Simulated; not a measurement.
Level of theory: DFT PBE, scalar-relativistic, plane waves, PAW. All cells share a 420 eV cutoff and Γ-centred k meshes spaced at most about 0.3 Å⁻¹ (about 0.25 or finer for metals, 2π included). No spin polarisation in the final relaxations.

All energies are static (0 K, no zero-point motion).

Compare these two cells of Ge2Bi2S, each relaxed at this level.

A.

```
CELL_PARAMETERS angstrom
4.52092 0.00000 0.00000
-2.26046 3.91523 0.00000
0.00000 0.00000 9.25675
ATOMIC_POSITIONS crystal
Ge 0.00000 0.00000 0.25817
Ge 0.00000 0.00000 0.74183
Bi 0.33333 0.66667 0.87255
Bi 0.66667 0.33333 0.12745
S 0.00000 0.00000 0.50000
```

B.

```
CELL_PARAMETERS angstrom
-1.92975 1.92975 8.20977
1.92975 -1.92975 8.20977
1.92975 1.92975 -8.20977
ATOMIC_POSITIONS crystal
Ge 0.75000 0.25000 0.50000
Ge 0.25000 0.75000 0.50000
Bi 0.40013 0.40013 0.00000
Bi 0.59987 0.59987 0.00000
S 0.00000 0.00000 0.00000
```

**Question.** Which is lower in energy, and by how much?

**Answer.** B is lower, by 14 meV/atom. A has space group P-3m1 (No. 164), 32.8 Å³/atom and no gap on its mesh; B has space group I4/mmm (No. 139), 24.5 Å³/atom and no gap. Counting Ge or S atoms around Bi (for each partner element, those within 1.25 times its shortest distance or 1.15 times the sum of covalent radii, where it is the nearest in units of that sum or under 1.3), A has Bi 3 and B has Bi 8. The denser one is the lower, and pressure would at first widen the difference. Even the lower one lies +0.17 eV/atom against the reference forms of the elements (uncorrected), so neither is stable at this level. In A, Ge has 1 S at 2.24 Å and 3 Bi at 2.88 Å; around Bi lie 3 Ge at 2.88 Å and 3 Bi at 3.52 Å; around S lie 2 Ge at 2.24 Å. In B, Ge has 4 Ge at 2.73 Å and 4 Bi at 3.13 Å; Bi has 4 Ge at 3.13 Å, 4 S at 3.18 Å, 1 Bi at 3.28 Å and 4 Bi at 3.86 Å; around S lie 8 Bi at 3.18 Å. Both come from invented guesses. A third cell relaxed alike, in P-3m1, lies 64 meV/atom below the lower of the two.

For metals, differences of a few meV/atom aren't resolved. Spin–orbit coupling, which can matter for Bi, is left out. Cells relaxed within their symmetry can be saddle points.

Time and hardware: 3 of the runs behind this (PBE cell relaxation; inputs of 5 atoms) needed 43 s to 3.9 min of wall time each, on one thread of Intel Xeon 6975P-C (Granite Rapids). Launch command: `dft run input.yaml --threads 1 --pin off --max-ram 2560MiB --backend cpu --events-out ev --progress --plain --runs-dir out`. The hosts were shared, and the program was a development build.
